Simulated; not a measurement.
## LaN in the WC-type structure

Level of theory: DFT, PBEsol, scalar-relativistic, no spin polarisation; plane waves to 420 eV with PAW datasets, Γ-centred 10×10×10 mesh, 0.05 eV Gaussian smearing. The datasets are the program's generated set soft_2.

```
La N
1.0
     3.51790    0.00000    0.00000
    -1.75895    3.04659    0.00000
     0.00000    0.00000    3.20471
La N
1 1
Direct
  0.00000 0.00000 0.00000
  0.66667 0.33333 0.50000
```

The start was a prototype's sites filled with these elements. The Crystallography Open Database lists the compound in space group Fm-3m (rock salt), so this is a trial structure.

Cell and atoms are those of this level's equilibrium.

The cell has space group P-6m2 (read at 0.01 Å). In it the stress is 0.00, 0.00, 0.00, 0.00, 0.00, 0.00 GPa and the largest force component 0.000 eV/Å. Each change below starts from this cell, without further relaxation. Stress is in GPa, positive in compression, in the order xx, yy, zz, yz, xz, xy; energies are counted from the cell above and are free energies with the smearing's entropy, which match forces and stress in a metal.

What happens when atom 2 (N) is moved by 0.20 Å along x?

The energy changes by 41.8 meV per cell, and the force on it along the shift is -0.465 eV/Å (−F/u = 2.33 eV/Å²). Stress: 0.42, 1.38, 2.24, 0.00, 0.00, 0.21.
| atom | Fx (eV/Å) | Fy | Fz |
| --- | --- | --- | --- |
| La1 | 0.465 | -0.004 | 0.000 |
| N2 | -0.465 | 0.004 | 0.000 |
In a harmonic crystal the energy would rise by −½F·u = ½ × 2.33 × 0.20² eV = 46.5 meV, close to the run's value; the rest is anharmonic or numerical.

What stress follows from an engineering strain of 1 % in yy, atoms carried along?

-0.98, -2.00, -0.31, 0.00, 0.00, 0.00 GPa; the energy changes by 2.2 meV per cell.
The change of the stress over the strain gives a clamped-atom stiffness of about 201 GPa for this component, a secant value that lies under the elastic constant in tension and over it in compression, by several per cent for each per cent of strain.
In a harmonic crystal the energy would rise by V(½Cε² − σ₀ε), with σ₀ the stress of the unstrained cell, = 2.1 meV, which matches.

Spin–orbit coupling, which matters for such heavy elements, is left out.

Time and hardware: 3 timed runs behind this (PBEsol single point; inputs of 2 atoms) took 3.4 to 7.7 s of wall time each, on 4 threads (processor not recorded). The program was a development build.
